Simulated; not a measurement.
A free-standing Janus 1T monolayer of ZrSSe was relaxed with 5 functionals, cell and atoms free, the symmetry of the start kept (meshes: PBE 6×6×1, r2SCAN 12×12×1, PBEsol 12×12×1, LDA 12×12×1, HSE06 6×6×1). Note: simulated data, non-magnetic, for a generated structure that need not be the stable one.

The PBE result:
```xyz
3
Lattice="3.7476 0.0000 0.0000 -1.8738 3.2455 0.0000 0.0000 0.0000 30.6255" Properties=species:S:1:pos:R:3 pbc="T T F"
Zr    0.0000    0.0000    9.0833
S     0.0000    2.1637   10.4675
Se    1.8738    1.0818    7.4493
```
The sheet repeats along a and b alone.

In-plane lattice: a = 3.748 Å, b = 3.748 Å, γ = 120.0°; thickness between the outer nuclei 3.02 Å. Zr has 3 S at 2.57 Å and 3 Se at 2.71 Å; S has 3 Zr at 2.57 Å; Se has 3 Zr at 2.71 Å.

(1) How does the cell change with HSE06?

(2) How does the cell change with PBEsol?

(3) Held at the r2SCAN cell, what mean stress do LDA and PBE find, and does its sign point to their own minimum?

Results:

(1) a = 3.738 Å; the area differs by -0.5 % from PBE's. Zr has 3 S at 2.56 Å and 3 Se at 2.69 Å; S has 3 Zr at 2.56 Å; Se has 3 Zr at 2.69 Å.

(2) a = 3.685 Å; the area differs by -3.3 % from PBE's. Zr has 3 S at 2.54 Å and 3 Se at 2.68 Å; S has 3 Zr at 2.54 Å; Se has 3 Zr at 2.68 Å.

(3) Not in every case. LDA -3.03 N/m, and its relaxed area is -5.0 % from r2SCAN's; PBE +0.08 N/m, and its relaxed area is -0.2 % from r2SCAN's. Compression counts positive, so a positive stress asks for a larger cell. For PBE the signs differ: the stress is read with the atoms held, and they move too when that functional relaxes the cell.

Timing: 7 timed runs behind this (inputs of 3 atoms) took 7.3 to 97 s of wall time each (median 12 s), on 2 threads of AMD EPYC 7R13 (Zen 3), plus one NVIDIA H100 GPU for 5 of the runs. For example: LDA single point, 7.3 s on 2 threads; HSE06 relaxation, 97 s on one NVIDIA H100 GPU, with 2 threads. The times give a sense of scale, and aren't a controlled comparison. The hosts were shared, and the program was a development build.
